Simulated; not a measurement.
Computed with an electronic-structure code, DFT PBE, scalar-relativistic, plane waves, PAW. Settings: cutoff 420 eV, Γ-centred meshes spaced at most about 0.3 Å⁻¹, and about 0.25 Å⁻¹ or finer for metals (2π included), Gaussian smearing. No spin polarisation.

Each guess is relaxed in cell and atoms at zero pressure, on a coarse mesh first where it starts far from rest and then on a converged one. The steps can't lower the symmetry of the start, but it can rise. Energies are static (0 K, no zero-point motion).

Two unrelaxed guesses for Hf₃B₂Ru:

Guess 1.

```cif
data_structure
_symmetry_space_group_name_H-M 'Cmmm'
_symmetry_Int_Tables_number 65
_cell_length_a 4.9546
_cell_length_b 8.3017
_cell_length_c 3.8905
_cell_angle_alpha 90.000
_cell_angle_beta 90.000
_cell_angle_gamma 90.000
_cell_volume 160.02
loop_
_atom_site_label
_atom_site_type_symbol
_atom_site_symmetry_multiplicity
_atom_site_Wyckoff_symbol
_atom_site_fract_x
_atom_site_fract_y
_atom_site_fract_z
_atom_site_occupancy
Hf1 Hf 4 i 0.50000 0.33987 0.00000 1
Hf2 Hf 2 d 0.00000 0.00000 0.50000 1
B1 B 4 f 0.25000 0.25000 0.50000 1
Ru1 Ru 2 b 0.50000 0.00000 0.00000 1
```

Guess 2.

```cif
data_structure
_symmetry_space_group_name_H-M 'R-3c:H'
_symmetry_Int_Tables_number 167
_cell_length_a 6.9377
_cell_length_b 6.9377
_cell_length_c 14.0966
_cell_angle_alpha 90.000
_cell_angle_beta 90.000
_cell_angle_gamma 120.000
_cell_volume 587.59
loop_
_atom_site_label
_atom_site_type_symbol
_atom_site_symmetry_multiplicity
_atom_site_Wyckoff_symbol
_atom_site_fract_x
_atom_site_fract_y
_atom_site_fract_z
_atom_site_occupancy
Hf1 Hf 18 e 0.71170 0.00000 0.25000 1
B1 B 12 c 0.33333 0.66667 0.79996 1
Ru1 Ru 6 b 0.00000 0.00000 0.00000 1
```

Problem. Which guess leads to the lower structure, and by how much?

Solution. Guess 2 ends lower, by 0.85 eV/atom. Guess 1: Cmmm at 13.3 Å³/atom → Cmmm at 16.5 Å³/atom; Guess 2: R-3c at 16.3 Å³/atom → R-3c at 15.9 Å³/atom. Counting B atoms around Hf and Ru (those within 1.25 times the shortest such distance or 1.15 times the sum of covalent radii, 1.27 where that leaves under three; the shortest distance is added where it exceeds 1.18 times the sum of covalent radii), the end of guess 1 has Hf 4, Ru 8 from 3.3 Å and the end of guess 2 has Hf 4, Ru 2. End of guess 1. Conventional cell: a = 5.311 Å, b = 8.812 Å, c = 4.241 Å. Hf on a site of symmetry m2m has 1 Ru at 2.49 Å, 4 B at 2.52 Å, 4 Hf at 2.72–2.86 Å, 2 Ru at 3.27 Å and 1 Hf at 3.83 Å; around B lie 6 Hf at 2.52–2.57 Å and 2 B at 2.66 Å; Ru is surrounded by 2 Hf at 2.49 Å, 8 Hf at 3.27–3.40 Å and 8 B at 3.33 Å; 1 more site not described. End of guess 2. Conventional cell: a = 6.547 Å, c = 15.462 Å. Hf is surrounded by 4 B at 2.50–2.52 Å, 2 Ru at 2.66 Å and 8 Hf at 3.24–3.47 Å; B has 1 Ru at 2.26 Å and 6 Hf at 2.50–2.52 Å; Ru has 2 B at 2.26 Å and 6 Hf at 2.66 Å.

Ends held by symmetry can be saddle points. These runs have no spin–orbit coupling, which can matter for Hf.
